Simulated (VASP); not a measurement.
TePb: single point with PBE+D3(BJ)

**The experiment to reproduce.**

A printed reference work, monograph reports, for a bulk crystal of TePb at 4.2 K: band gap 0.19 eV (direct).

The system is TePb.

```
Te Pb
1.0
     0.00000    3.25286    3.25286
     3.25286    0.00000    3.25286
     3.25286    3.25286    0.00000
Te Pb
1 1
Direct
  0.50000 0.50000 0.50000
  0.00000 0.00000 0.00000
```

| Property | Result |
| --- | --- |
| Program | VASP 6.6.1 |
| Task | single point |
| Functional | PBE |
| Dispersion | D3(BJ) |
| Potentials or basis | VASP PAW PBE potentials, release 64 (Te, Pb_d) |
| Cutoff | 500 eV |
| k mesh | 8 × 8 × 8 |
| Occupations | tetrahedron |
| Spin | no spin polarisation |
| Dipole correction | no |
| Further INCAR settings | ALGO = Normal; EDIFF = 1e-06; NBANDS = 17 |

```json
{"Pressure": "-0.7 GPa", "Band gap on the k mesh": "0.78 eV", "Dispersion energy per atom": "-0.394 eV"}
```

Levels at points of the mesh, in eV from the valence-band top:
| k point | band 7 | band 8 | band 9 | band 10 | band 11 | band 12 | band 13 | band 14 |
| --- | --- | --- | --- | --- | --- | --- | --- | --- |
| (0.00, 0.00, 0.00) | -5.64 | -1.27 | -1.27 | -1.27 | 4.06 | 4.06 | 4.06 | 5.85 |
| (0.50, 0.00, 0.00) | -8.48 | -0.82 | -0.82 | 0.00 | 0.78 | 1.33 | 1.33 | 8.37 |
| (0.50, 0.50, 0.00) | -7.26 | -4.34 | -2.68 | -2.68 | 3.38 | 5.41 | 5.41 | 6.60 |

It took 56 s on 1 thread of Intel Xeon 8481C, with other jobs on the host, peak memory 0.22 GiB.

A measured gap of TePb is 0.19 eV (direct; 4.2 K; a printed reference work, monograph); the calculated 0.78 eV misses it by +0.59 eV. Spin-orbit coupling on Pb, Te is left out. The value is that of PBE+D3(BJ) on a finite k mesh, which can miss the band edges, without temperature or zero-point motion.

Caveat: spin-orbit coupling is left out, which moves the levels of the heavy elements.
